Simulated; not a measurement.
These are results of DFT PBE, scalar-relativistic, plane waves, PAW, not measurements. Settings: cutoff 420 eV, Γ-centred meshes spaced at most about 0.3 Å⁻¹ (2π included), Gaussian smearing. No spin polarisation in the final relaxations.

These are static total energies at zero pressure.

Two relaxed structures of AlIn3N4:

A.

```xyz
8
Lattice="-2.2916 2.2916 4.5745 2.2916 -2.2916 4.5745 2.2916 2.2916 -4.5745" Properties=species:S:1:pos:R:3 pbc="T T T"
Al    0.0000    0.0000    4.5745
In    0.0000    2.2916    2.2872
In    2.2916    0.0000    2.2872
In    0.0000    0.0000    0.0000
N     0.0000    2.2916    0.0000
N     2.2916    0.0000    0.0000
N     0.0000    0.0000    2.5297
N     0.0000    0.0000    6.6192
```

B.

```xyz
8
Lattice="3.2320 -4.5749 0.0000 3.2320 4.5749 0.0000 0.0000 0.0000 3.2342" Properties=species:S:1:pos:R:3 pbc="T T T"
Al    3.2320    0.0000    1.6171
In    1.6160   -2.2875    0.0000
In    0.0000    0.0000    1.6171
In    1.6160    2.2875    0.0000
N     4.7475    0.0000    0.0000
N     3.2320   -2.1011    1.6171
N     3.2320    2.1011    1.6171
N     1.7165    0.0000    0.0000
```

Problem. Which would you expect to be lower, and how large is the difference?

Solution. B is lower, by 7 meV/atom. A has Al and In ordered on rock salt sites, space group I4/mmm (No. 139), 12.0 Å³/atom and a gap of 0.18 eV on its mesh; B has Al and In ordered on rock salt sites, space group Cmmm (No. 65), 12.0 Å³/atom and a gap of 0.29 eV. Counting N atoms around Al and In (those within 1.25 times the shortest such distance or 1.15 times the sum of covalent radii; a plus sign parts nearer from farther groups; a slash parts the counts of unlike sites), A has Al 2+4, In 4+2/6 and B has Al 6, In 6. Even the lower one lies +0.08 eV/atom against the reference forms of the elements (uncorrected), a margin that errors in the energy of the gaseous reference can exceed. Both come from invented guesses.

Kohn–Sham gaps at this level usually fall short of measured ones. Cells relaxed within their symmetry can be saddle points.

The small preference for B probably reflects how well each ordering lets nitrogen accommodate the size mismatch between Al and In. In A, half of the N atoms sit midway between two Al atoms on opposite sides, so moving towards one means moving away from the other. These Al–N contacts stay stretched, and only the two axial ones can shorten, giving the 2+4 environment. In B, the N atoms that bridge two Al atoms have them at a right angle in the ideal lattice and can shift towards both at once. Al thus gets a more even octahedron, while In takes up the longer contacts.

At 7 meV/atom, this is a preference between two cation patterns on one lattice, not evidence that the lattice itself is favoured. AlN and InN both adopt wurtzite at ambient pressure, where tetrahedral coordination suits their partly covalent sp³ bonding, so a tetrahedral arrangement of the same composition would probably lie lower. Neither energy tests separation into the two binary nitrides, the more relevant competition for an alloy with such a size mismatch.

Time and hardware: of two of the runs behind this (PBE cell relaxation; inputs of 8 atoms), the shorter took 72 s of wall time and the longer 3.7 min, on one thread of Arm Neoverse V2. Launch command: `dft run input.yaml --threads 1 --pin off --max-ram 2560MiB --backend cpu --events-out ev --progress --plain --runs-dir out`. The hosts were shared with other jobs. The program was a development build.
